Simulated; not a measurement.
The calculation used DFT PBE, scalar-relativistic, plane waves, PAW. All cells share a 420 eV cutoff and Γ-centred k meshes spaced at most about 0.3 Å⁻¹ (about 0.25 or finer for metals, 2π included). No spin polarisation.

Temperature and zero-point effects are left out.

Problem. Which of these relaxed structures of Al5As is the lowest in energy?
A.

```cif
data_structure
_symmetry_space_group_name_H-M 'P6/mmm'
_symmetry_Int_Tables_number 191
_cell_length_a 5.4282
_cell_length_b 5.4282
_cell_length_c 7.9672
_cell_angle_alpha 90.000
_cell_angle_beta 90.000
_cell_angle_gamma 120.000
_cell_volume 203.31
loop_
_atom_site_label
_atom_site_type_symbol
_atom_site_symmetry_multiplicity
_atom_site_Wyckoff_symbol
_atom_site_fract_x
_atom_site_fract_y
_atom_site_fract_z
_atom_site_occupancy
Al1 Al 2 e 0.00000 0.00000 0.18339 1
Al2 Al 3 g 0.50000 0.00000 0.50000 1
As1 As 1 b 0.00000 0.00000 0.50000 1
```

B.

```cif
data_structure
_symmetry_space_group_name_H-M 'P6/mmm'
_symmetry_Int_Tables_number 191
_cell_length_a 5.3351
_cell_length_b 5.3351
_cell_length_c 4.5852
_cell_angle_alpha 90.000
_cell_angle_beta 90.000
_cell_angle_gamma 120.000
_cell_volume 113.03
loop_
_atom_site_label
_atom_site_type_symbol
_atom_site_symmetry_multiplicity
_atom_site_Wyckoff_symbol
_atom_site_fract_x
_atom_site_fract_y
_atom_site_fract_z
_atom_site_occupancy
Al1 Al 3 g 0.50000 0.00000 0.50000 1
Al2 Al 2 c 0.33333 0.66667 0.00000 1
As1 As 1 a 0.00000 0.00000 0.00000 1
```

C.

```cif
data_structure
_symmetry_space_group_name_H-M 'C2'
_symmetry_Int_Tables_number 5
_cell_length_a 8.5137
_cell_length_b 5.0829
_cell_length_c 5.3039
_cell_angle_alpha 90.000
_cell_angle_beta 116.072
_cell_angle_gamma 90.000
_cell_volume 206.17
loop_
_atom_site_label
_atom_site_type_symbol
_atom_site_symmetry_multiplicity
_atom_site_Wyckoff_symbol
_atom_site_fract_x
_atom_site_fract_y
_atom_site_fract_z
_atom_site_occupancy
Al1 Al 4 c 0.66184 0.68038 0.49129 1
Al2 Al 2 b 0.50000 0.18488 0.50000 1
Al3 Al 4 c 0.82938 0.98673 0.99616 1
As1 As 2 a 0.50000 0.98091 0.00000 1
```

D.

```cif
data_structure
_symmetry_space_group_name_H-M 'Cmmm'
_symmetry_Int_Tables_number 65
_cell_length_a 4.1151
_cell_length_b 12.6775
_cell_length_c 3.9423
_cell_angle_alpha 90.000
_cell_angle_beta 90.000
_cell_angle_gamma 90.000
_cell_volume 205.67
loop_
_atom_site_label
_atom_site_type_symbol
_atom_site_symmetry_multiplicity
_atom_site_Wyckoff_symbol
_atom_site_fract_x
_atom_site_fract_y
_atom_site_fract_z
_atom_site_occupancy
Al1 Al 4 i 0.50000 0.17128 0.00000 1
Al2 Al 2 c 0.50000 0.00000 0.50000 1
Al3 Al 4 j 0.00000 0.17076 0.50000 1
As1 As 2 a 0.00000 0.00000 0.00000 1
```

E.

```cif
data_structure
_symmetry_space_group_name_H-M 'Pmm2'
_symmetry_Int_Tables_number 25
_cell_length_a 3.9970
_cell_length_b 4.0344
_cell_length_c 14.3695
_cell_angle_alpha 90.000
_cell_angle_beta 90.000
_cell_angle_gamma 90.000
_cell_volume 231.72
loop_
_atom_site_label
_atom_site_type_symbol
_atom_site_symmetry_multiplicity
_atom_site_Wyckoff_symbol
_atom_site_fract_x
_atom_site_fract_y
_atom_site_fract_z
_atom_site_occupancy
Al1 Al 1 b 0.00000 0.50000 0.31787 1
Al2 Al 1 c 0.50000 0.00000 0.11160 1
Al3 Al 1 c 0.50000 0.00000 0.86487 1
Al4 Al 1 b 0.00000 0.50000 0.88268 1
Al5 Al 1 a 0.00000 0.00000 0.44518 1
Al6 Al 1 c 0.50000 0.00000 0.59010 1
Al7 Al 1 d 0.50000 0.50000 0.45632 1
Al8 Al 1 b 0.00000 0.50000 0.59473 1
Al9 Al 1 a 0.00000 0.00000 0.73006 1
Al10 Al 1 d 0.50000 0.50000 0.73929 1
As1 As 1 d 0.50000 0.50000 0.21061 1
As2 As 1 a 0.00000 0.00000 0.00271 1
```

Solution. E. The next of these, D, lies 95 meV/atom higher. Forms: E Pmm2; D Cmmm; C C2; B CaCu5 type, P6/mmm; A P6/mmm. Counting Al atoms around As (those within 1.25 times the shortest such distance or 1.15 times the sum of covalent radii, 1.27 where that leaves under three; a plus sign parts nearer from farther groups; the shortest distance is added where it exceeds 1.18 times the sum of covalent radii; a slash parts the counts of unlike sites): E has As 4/6; D has As 12 from 2.8 Å; C has As 12; B has As 6+12 from 3.1 Å; A has As 8. All come from invented guesses.

The k mesh leaves some 4 meV/atom of noise in the energy of each metallic cell. Cells relaxed within their symmetry can be saddle points. Some candidate types were left out of the draw beforehand, so a known form may be missing.
